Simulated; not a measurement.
PdS:

```
Pd S
1.0
     0.00000    2.96096    2.96096
     2.96096    0.00000    2.96096
     2.96096    2.96096    0.00000
Pd S
1 1
Cartesian
  0.0000 0.0000 0.0000
  1.4805 1.4805 1.4805
```

Measurements of this composition are mostly on another form, of space group No. 84.

| Quantity | Value |
| --- | --- |
| Program | unnamed code |
| Task | relaxation of cell and atoms |
| Functional | PBE |
| Dispersion | D3(BJ) |
| Potentials or basis | built-in PAW |
| Cutoff | 420 eV (not typed: the program's choice for these potentials) |
| k mesh | 8 × 8 × 8 |
| Occupations | fermi-dirac, width 0.05 eV |
| Spin | no spin polarisation |

At the start: volume 25.96 Å³/atom.

Problem. How do energy, volume and symmetry change on relaxing?

Solution. It ends after 6 steps and the volume is 19.28 Å³/atom (-25.7 %); space group F-43m (No. 216, to 0.05 Å).

Step by step:
| step | energy change (eV) | largest force (eV/Å) | volume (Å³) |
| --- | --- | --- | --- |
| 1 | 0.0000 | 0.0000 | 51.92 |
| 2 | -0.5666 | 0.0000 | 44.69 |
| 3 | -0.7956 | 0.0000 | 38.17 |
| 4 | -0.7965 | 0.0000 | 38.75 |
| 5 | -0.7968 | 0.0000 | 38.55 |
| 6 | -0.7936 | 0.0000 | 38.55 |

Final structure:
```
Pd S
1.0
     0.00000    2.68132    2.68132
     2.68132    0.00000    2.68132
     2.68132    2.68132    0.00000
Pd S
1 1
Direct
  0.00000 0.00000 0.00000
  0.25000 0.25000 0.25000
```

Caveat: the volume moved by over 15 %; the plane-wave basis is chosen anew once the cell has moved, so the energies of steps on either side of that aren't comparable; pairwise dispersion overbinds metals, which lowers pressure and volume.

Run time: the PBE+D3(BJ) cell relaxation behind this (2 atoms in its input) needed 7.5 s on 2 threads of Arm Neoverse V1, with a peak memory of 0.33 GiB. Launch command: `dft run input.yaml --threads 2 --pin off --max-ram 5632MiB --backend cpu --events-out ev --progress --plain --runs-dir out`. The host was shared with other jobs. The program was a development build.
